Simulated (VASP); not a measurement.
Input of a VASP 6.6.1 run:

The input INCAR:

```
ALGO = Fast
EDIFF = 1E-6
EDIFFG = -0.005
ENCUT = 700
GGA = PS
IBRION = 2
ISIF = 3
ISMEAR = 0
KPAR = 2
LASPH = True
LCHARG = False
LREAL = False
LWAVE = False
NELM = 120
NSW = 60
PREC = Accurate
SIGMA = 0.02
```

Contents of KPOINTS:

```
k-points
0
Gamma
  8 8 8
```

POSCAR

```
ZrPbO3
1.0
    4.1500000000      0.0000000000      0.0000000000
    0.0000000000      4.1500000000      0.0000000000
    0.0000000000      0.0000000000      4.1500000000
Pb Zr O
1 1 3
Direct
    0.0000000000      0.0000000000      0.0000000000
    0.5000000000      0.5000000000      0.5000000000
    0.5000000000      0.5000000000      0.0000000000
    0.0000000000      0.5000000000      0.5000000000
    0.5000000000      0.0000000000      0.5000000000
```

Potentials or basis: VASP PAW PBE potentials, release 64 (Pb_d, Zr_sv, O).

Launch:

```console
$ cat potpaw_PBE.64/Pb_d/POTCAR potpaw_PBE.64/Zr_sv/POTCAR potpaw_PBE.64/O/POTCAR > POTCAR
$ mpirun -np 2 vasp_std > vasp.out
```

Estimate the space group after relaxing (to 0.05 Å).

Pm-3m (No. 221).

Predict the relaxed cell.

a = 4.142 Å, b = 4.142 Å, c = 4.142 Å, α = 90.00°, β = 90.00°, γ = 90.00°.

What does it give for the relaxed volume?

14.21 Å³/atom.

Predict the band gap on the k mesh.

2.33 eV, indirect (least direct gap 2.36 eV).

Final structure:
```xyz
5
Lattice="4.1421 0.0000 0.0000 0.0000 4.1421 0.0000 0.0000 0.0000 4.1421" Properties=species:S:1:pos:R:3 pbc="T T T"
Pb    0.0000    0.0000    0.0000
Zr    2.0711    2.0711    2.0711
O     2.0711    2.0711    0.0000
O     0.0000    2.0711    2.0711
O     2.0711    0.0000    2.0711
```

Caveat: the PAW data sets were made with another functional, which shifts forces and pressure a little; spin-orbit coupling is left out, which as a rule narrows the gap of such compounds by several tenths of an eV. A k mesh can miss the band edges.

Timing: the PBEsol cell relaxation behind this (5 atoms in its input) took 3 min of wall time on 2 MPI ranks of Intel Xeon Platinum 8375C (Ice Lake). The host was shared with other jobs.
